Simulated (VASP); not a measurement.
VASP 6.6.1 run: RbCl

INCAR

```
NSW = 40
NELM = 81
IVDW = 10
ISIF = 3
ENCUT = 600
LWAVE = .FALSE.
EDIFF = 1E-7
LCHARG = .FALSE.
GGA = PE
IBRION = 2
NBANDS = 15
SIGMA = 0.02
ISMEAR = -1
LASPH = .TRUE.
EDIFFG = -5E-3
LREAL = .FALSE.
PREC = Accurate
```

KPOINTS

```
KPOINTS created by Atomic Simulation Environment
0
Gamma
6 6 6
0 0 0
```

POSCAR

```
Rb Cl
 1.0000000000000000
     0.0000000000000000    3.2200579999999999    3.2200579999999999
     3.2200579999999999    0.0000000000000000    3.2200579999999999
     3.2200579999999999    3.2200579999999999    0.0000000000000000
 Rb  Cl
   1   1
Cartesian
  0.0000000000000000  0.0000000000000000  0.0000000000000000
  3.2200579999999999  3.2200579999999999  3.2200579999999999
```

The recommended PBE PAW datasets give the neutral cell 16 valence electrons.

Command

```
mpirun -np 1 vasp_std
```

OSZICAR

```
N       E                     dE             d eps       ncg     rms          rms(c)
DAV:   1     0.897365309509E+02    0.89737E+02   -0.73627E+03   480   0.103E+03
DAV:   2    -0.656947142402E+00   -0.90393E+02   -0.82505E+02   688   0.180E+02
DAV:   3    -0.680987491551E+01   -0.61529E+01   -0.61268E+01   649   0.488E+01
DAV:   4    -0.696482558389E+01   -0.15495E+00   -0.15493E+00   673   0.715E+00
DAV:   5    -0.696639508120E+01   -0.15695E-02   -0.15695E-02   672   0.647E-01    0.352E+00
DAV:   6    -0.662631444303E+01    0.34008E+00   -0.47160E-01   571   0.351E+00    0.272E+00
DAV:   7    -0.660667727637E+01    0.19637E-01   -0.11930E-01   655   0.190E+00    0.154E+00
DAV:   8    -0.662001703693E+01   -0.13340E-01   -0.16320E-02   571   0.794E-01    0.145E-01
DAV:   9    -0.662112156510E+01   -0.11045E-02   -0.11107E-03   613   0.190E-01    0.101E-01
DAV:  10    -0.662168185649E+01   -0.56029E-03   -0.51154E-04   522   0.141E-01    0.147E-02
...
   3 F= -.70935081E+01 E0= -.70935081E+01  d E =-.376363E-01
       N       E                     dE             d eps       ncg     rms          rms(c)
DAV:   1    -0.667374106382E+01   -0.28456E-03   -0.15100E-02   550   0.763E-01    0.159E-01
DAV:   2    -0.667304720396E+01    0.69386E-03   -0.13652E-03   594   0.216E-01    0.595E-02
DAV:   3    -0.667290510703E+01    0.14210E-03   -0.36963E-04   657   0.109E-01    0.283E-02
DAV:   4    -0.667290844999E+01   -0.33430E-05   -0.39442E-05   769   0.287E-02    0.110E-02
DAV:   5    -0.667291215544E+01   -0.37055E-05   -0.35502E-06   847   0.107E-02    0.453E-03
DAV:   6    -0.667291324107E+01   -0.10856E-05   -0.31919E-07   544   0.437E-03    0.144E-03
DAV:   7    -0.667291328110E+01   -0.40033E-07   -0.12730E-08   401   0.875E-04
   4 F= -.70935471E+01 E0= -.70935471E+01  d E =-.376752E-01
```

From OUTCAR

```
k-points           NKPTS =     16   k-points in BZ     NKDIM =     16   number of bands    NBANDS=     15

   NELECT =      16.0000    total number of electrons

   dimension x,y,z NGX =    36 NGY =   36 NGZ =   36
   dimension x,y,z NGXF=    72 NGYF=   72 NGZF=   72

  energy-cutoff  :      600.00
  volume of cell :       73.16
      direct lattice vectors                 reciprocal lattice vectors
     0.000000000  3.319534204  3.319534204    -0.150623542  0.150623542  0.150623542
     3.319534204  0.000000000  3.319534204     0.150623542 -0.150623542  0.150623542
     3.319534204  3.319534204  0.000000000     0.150623542  0.150623542 -0.150623542

 k-points in reciprocal lattice and weights: KPOINTS created by Atomic Simulation Env
   0.00000000  0.00000000  0.00000000       0.005
   0.16666667  0.00000000  0.00000000       0.037
   0.33333333  0.00000000  0.00000000       0.037
   0.50000000  0.00000000  0.00000000       0.019
   0.16666667  0.16666667  0.00000000       0.028
   0.33333333  0.16666667  0.00000000       0.111
   0.50000000  0.16666667  0.00000000       0.111
  -0.33333333  0.16666667  0.00000000       0.111
   ...

 E-fermi :  -1.5437

 k-point     1 :       0.0000    0.0000    0.0000
  band No.  band energies     occupation
      1     -25.9594      2.00000
      2     -13.9491      2.00000
      3     -10.0084      2.00000
      4     -10.0084      2.00000
      5     -10.0084      2.00000
      6      -1.9746      2.00000
      7      -1.9746      2.00000
      8      -1.9746      2.00000
      9       2.9409      0.00000
     10       6.0010      0.00000
     11       6.0010      0.00000
     12       6.0010      0.00000
     13       6.9676      0.00000
     14       6.9676      0.00000
     15      10.0504      0.00000

 k-point     2 :       0.1667    0.0000    0.0000
  band No.  band energies     occupation
      1     -25.9560      2.00000
      2     -13.9628      2.00000
      3     -10.0114      2.00000
      4     -10.0114      2.00000
      5     -10.0032      2.00000
      6      -2.2187      2.00000
      7      -2.0579      2.00000
      8      -2.0579      2.00000
      9       3.5448      0.00000
     10       5.8268      0.00000
     11       6.3366      0.00000
     12       6.3366      0.00000
     13       7.3567      0.00000
     14       7.3567      0.00000
     15      11.0823      0.00000

 k-point     3 :       0.3333    0.0000    0.0000
  band No.  band energies     occupation
      1     -25.9490      2.00000
      2     -13.9900      2.00000
      3     -10.0173      2.00000
      4     -10.0173      2.00000
      5      -9.9930      2.00000
      6      -2.6234      2.00000
      7      -2.2159      2.00000
      8      -2.2159      2.00000
      9       4.8610      0.00000
     10       5.7954      0.00000
     11       7.2592      0.00000
     12       7.2592      0.00000
     13       8.3464      0.00000
     14       8.3464      0.00000
     15      10.6953      0.00000

 ...

  Total      -0.00136    -0.00136    -0.00136     0.00000     0.00000     0.00000
  in kB      -0.02982    -0.02982    -0.02982     0.00000     0.00000     0.00000
  external pressure =       -0.03 kB  Pullay stress =        0.00 kB

 POSITION                                       TOTAL-FORCE (eV/Angst)
 -----------------------------------------------------------------------------------
      0.00000      0.00000      0.00000         0.000000     -0.000000      0.000000
      3.31953      3.31953      3.31953        -0.000000      0.000000     -0.000000
 -----------------------------------------------------------------------------------
    total drift:                                0.000000      0.000000      0.000000

  FREE ENERGIE OF THE ION-ELECTRON SYSTEM (eV)
  ---------------------------------------------------
  free  energy   TOTEN  =        -7.0935470795 eV

  energy  without entropy=       -7.0935470795  energy(sigma->0) =       -7.09354708
```

```tsv
ionic step	ΔE (meV/atom)	volume (Å³)	largest force (eV/Å)	pressure (GPa)	electronic steps
1	0.0	66.78	0.000	2.02	14
2	-16.7	70.93	0.000	0.62	11
3	-18.8	73.37	0.000	-0.06	9
4	-18.8	73.16	0.000	0.00	7
```

It converged. Results: relaxed cell vector lengths 4.695, 4.695, 4.695 Å; relaxed cell volume 73.16 Å³.

On sound settings the PBE relaxation ends at 75.32 Å³.

The run took about 70 s on one core of a shared host (Intel Xeon Platinum 8488C) and held 0.22 GiB at most.
